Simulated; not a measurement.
# GaAu single point

The input, for the program (plane waves, PAW):

```yaml
crystal:
  lattice:
    - [0.0, 2.784577, 2.784577]
    - [2.784577, 0.0, 2.784577]
    - [2.784577, 2.784577, 0.0]
  atoms:
    - { symbol: Ga, position: [0.0, 0.0, 0.0] }
    - { symbol: Au, position: [0.25, 0.25, 0.25] }
  symmetry: { tolerance: 0.0003 }
kpoints:
  mp_grid: { grid: [10, 10, 10], shift: [0, 0, 0] }
  band_path:
    path:
      - [0.0, 0.0, 0.0]
      - [-0.5, -0.5, 0.0]
      - [-0.375, -0.375, 0.25]
      - [-0.375, 0.0, 0.375]
      - [0.0, 0.0, 0.0]
      - [0.0, 0.0, 0.5]
      - [-0.5, -0.25, 0.25]
      - [-0.5, -0.5, 0.0]
    npoints: 8
magnetization:
  spin_polarized: false
scf:
  occupations: { method: fermi_dirac }
  lower_state_search: "off"
  max_iter: 200
hamiltonian:
  pseudopotentials: { kind: paw }
  xc: pbe
basis:
  ecutwfc: 420
  fft_grid_basis: typed
output:
  forces: true
  stress: true
  eigenvalues: true
  bader: true
  populations: true
  elf: true
  write_potential: true
  volumetric_format: npy
  dos:
    e_range: [-12, 8]
    de: 0.05
    projected: { site_lists: { Au: [Au], Ga: [Ga] } }
checkpoint:
  read: saved_state
```

The saved state is an earlier solution for the same cell, perhaps on another mesh. 

Excerpt of what it printed:

```
SCF iter   1: F=—  Δρ=9.13e-4  dr2=3.26e-4
SCF iter   2: F=—  Δρ=4.95e-4  dr2=1.13e-4
SCF iter   3: F=—  Δρ=1.97e-4  dr2=3.05e-5
SCF iter   4: F=—  Δρ=6.19e-5  dr2=2.53e-6
SCF iter   5: F=—  Δρ=3.68e-5  dr2=4.03e-7
SCF iter   6: F=-16932.0949 eV  Δρ=1.47e-5  dr2=7.97e-8
Free energy (F): -16932.0949 eV
Harris-Foulkes:  -16932.0949 eV  (|F-HF|=1.65e-8)
Internal energy: -16932.0720 eV  (E = F + TS)
E sigma→0 (E₀):  -16932.0835 eV
Entropy (-TS):   -0.0228 eV (-11.412 meV/atom)
Fermi energy:    11.7831 eV
--- Per-component energies (eV) ---
  E_band       = -403.9761
  E_kinetic    = 723.1937
  E_local      = -4491.3988  (includes V_loc(G=0)·N_el)
  E_nonlocal   = 494.4217
  E_hartree    = 1986.4622
  E_xc         = -299.0559
  E_vxc        = -335.5750  (∫ρ·V_xc dr)
  E_paw        = -11692.0607  (= ΣΔE_a)
  E_vpaw       = -767.5301  (= ΣTr[D̂ρ^β])
  E_aug_tail   = 0.0013  (compensation charges beyond the density's cutoff)
  E_ewald      = -3653.6355
  E_smearing   = -0.0228  (= −TS)
--- Forces (eV/Å), atoms counted from 1 ---
  atom   1  Ga     0.0000     0.0000     0.0000
  atom   2  Au     0.0000     0.0000     0.0000
--- Stress (GPa, compression-positive) ---
       13.5206       0.0000       0.0000
        0.0000      13.5206       0.0000
        0.0000       0.0000      13.5206
  P = ⅓ Tr σ = 13.5206 GPa (135.206 kbar)
--- Löwdin populations: 2 sites ---
  site symbol       q [e]
     0     Ga     13.4764
     1     Au     18.3935
  spilling = 0.0041 (of n_electrons = 32.0000)
--- Bader charges: 2 sites ---
  site symbol  charge [e]  shift [e]
     0     Ga      0.7207     0.0022
     1     Au     -0.7207     0.0022
```

Origin: a known structure type with other elements, at an estimated volume, so it need not be a known compound.

Run time: the run behind this (2 atoms in its input) needed 20 s of wall time on one thread (processor not recorded). The program was a development build.
